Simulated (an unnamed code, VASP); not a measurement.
Sb: VASP beside the unnamed code

INCAR

```
PREC = Accurate
ENCUT = 600
EDIFF = 1E-6
ISMEAR = 0
SIGMA = 0.1
LREAL = F
LASPH = T
NELM = 60
ALGO = Normal
ISIF = 3
LWAVE = F
LCHARG = F
GGA = PE
IBRION = 2
NSW = 90
EDIFFG = -0.04
```

File KPOINTS:

```
Automatic mesh
0
Gamma
  6 6 4
```

POSCAR

```
Sb
1.0
    2.9106372900     -1.4879445300      0.0000000000
    2.9106372900      1.4879445300      0.0000000000
   -2.7580725800      0.0000000000      5.1873492700
Sb
2
Direct
    0.8895348800      0.1104651200      0.7500000000
    0.1104651200      0.8895348800      0.2500000000
```

Input for the unnamed code:

```yaml
crystal:
  lattice:
    - [2.91063729, -1.48794453, 0.0]
    - [2.91063729, 1.48794453, 0.0]
    - [-2.75807258, 0.0, 5.18734927]
  atoms:
    - { symbol: Sb, position: [0.88953488, 0.11046512, 0.75] }
    - { symbol: Sb, position: [0.11046512, 0.88953488, 0.25] }
basis:
  ecutwfc: 420
kpoints:
  mp_grid: { grid: [6, 6, 4] }
hamiltonian:
  xc: pbe
scf:
  occupations: { method: gaussian, width: 0.1 }
  lower_state_search: "off"
output:
  forces: true
  stress: true
  eigenvalues: true
relax:
  adjacent_minimum: "off"
  f_tol: 0.04
  max_steps: 70
  cell: { stress_tol: 0.4 }
```

Alike in both runs: task relaxation of cell and atoms; functional PBE; k mesh 6 × 6 × 4; occupations gaussian, width 0.1 eV; no spin polarisation.

|  | VASP | unnamed code |
| --- | --- | --- |
| version | VASP 6.6.1 | unnamed code |
| potentials or method | VASP PAW PBE potentials, release 64 (Sb) | scalar-relativistic, plane waves, PAW |
| plane-wave cutoff (eV) | 600 | 420 |
| valence electrons in the cell | 10 | 30 |

```tsv
	VASP	unnamed code	unnamed code less VASP
gap on the k mesh at the Fermi level, each at its own relaxed structure (eV)	none	none	-
relaxed volume (Å³/atom)	27.68	27.59	-0.086
relaxed cell length with the largest relative difference (Å)	6.169	6.151	-0.0183
energy change over the relaxation (meV/atom)	-273	-276	-2.9
```

A gap of «none» marks a metal or a gap that the smearing closes. The two sets of potentials don't hold the same shells in valence.

Caveats: the k mesh is coarse (spacing up to 0.41 Å⁻¹), so the values aren't converged; the volume moved by over 15 % (VASP). Spin-orbit coupling is left out, which matters for the levels of Sb.

How long it took:

- unnamed code: 28 s of wall time on 1 thread of an Intel Xeon at 2.5 GHz (Skylake/Cascade Lake), started by `dft run input.yaml --threads 1 --pin off --max-ram 2560MiB --backend cpu --events-out ev --progress --plain --runs-dir out`.

Each time is that of a single run on a shared host, so it is rough. The unnamed code's time covers its whole relaxation, of 6 steps. The unnamed code was a development build.
